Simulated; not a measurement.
**ScAs (rocksalt): zero-pressure volume and bulk modulus with PBEsol**

One table from this session's results is given with a row withheld; the runs are named, their logs left out.

Program: an electronic-structure code. Level of theory: DFT PBEsol, scalar-relativistic, plane waves, PAW. These are calculated values, not measurements.

### The system as given

Symmetry: Fm-3m, No. 225, cubic system. The conventional cell has a = 5.487 Å, b = 5.487 Å, c = 5.487 Å, α = 90.00°, β = 90.00°, γ = 90.00°. Sc (site symmetry m-3m) is surrounded by 6 As at 2.74 Å. As (site symmetry m-3m) has 6 Sc at 2.74 Å in its first shell of neighbours.

Structure file:

```
CELL_PARAMETERS angstrom
0.00000 2.74350 2.74350
2.74350 0.00000 2.74350
2.74350 2.74350 0.00000
ATOMIC_POSITIONS crystal
Sc 0.50000 0.50000 0.50000
As 0.00000 0.00000 0.00000
```

An earlier run at PBE left this cell at 20.650 Å³/atom and -0.12 GPa (8×8×8 mesh), a metal on this mesh.

Set-up of the first run:

Contents of input.yaml:

```yaml
crystal:
  lattice:
    - [0.0, 2.7435020133, 2.7435020133]
    - [2.7435020133, 0.0, 2.7435020133]
    - [2.7435020133, 2.7435020133, 0.0]
  atoms:
    - { symbol: Sc, position: [0.5, 0.5, 0.5] }
    - { symbol: As, position: [0.0, 0.0, 0.0] }
basis:
  ecutwfc: 420
  ecutrho_ratio: 4
kpoints:
  mp_grid: { grid: [8, 8, 8] }
hamiltonian:
  xc: pbesol
scf:
  occupations: { method: gaussian, width: 0.05 }
output:
  forces: true
  stress: true
  eigenvalues: true
```

On the command line:

```
dft run input.yaml --threads 4 --pin off --max-ram 8192MiB --backend cpu --events-out ev --progress --plain --runs-dir out
```

Among the steps run: At the given cell; Stepping to 20.162 Å³/atom; Stepping to 19.816 Å³/atom; Volume × 0.98 of the new zero; Volume × 1.02 of the new zero; Volume × 0.96 of the new zero; Volume × 1.04 of the new zero.

One of the session's tables, all rows but one given; the rest of the session is left out.

It belongs to the step «Energy and pressure against volume». 

| volume (Å³/atom) | energy (meV/atom) | pressure (GPa) |
| --- | --- | --- |
| 19.023 | 9.78 | 4.08 |
| 19.420 | 2.35 | 1.94 |
| 19.816 | 0.00 | -0.01 |
| 20.212 | ? | ? |
| 20.609 | 8.69 | -3.39 |

Estimate the missing values for volume (Å³/atom) = 20.212.

Worked estimate for «energy (meV/atom)». A straight line through the neighbours (19.816, 0.00) and (20.609, 8.69) gives 0.00 + (8.69 − 0.00) × (20.212 − 19.816) / (20.609 − 19.816) = 4.34; a parabola fitted to 3 rows on both sides gives 2.11.

As computed: energy (meV/atom): 2.25; pressure (GPa): -1.78. In «energy (meV/atom)» the line misses by +2.09 and the parabola by -0.14.

Wall times with 2 atoms in the input, where recorded: PBE single point, 0.49 s; PBEsol single point (7 runs), 0.52 to 0.54 s each. They ran on 4 threads of Arm Neoverse V1. This isn't a like-for-like benchmark. The hosts were shared with other jobs. The program was a development build.
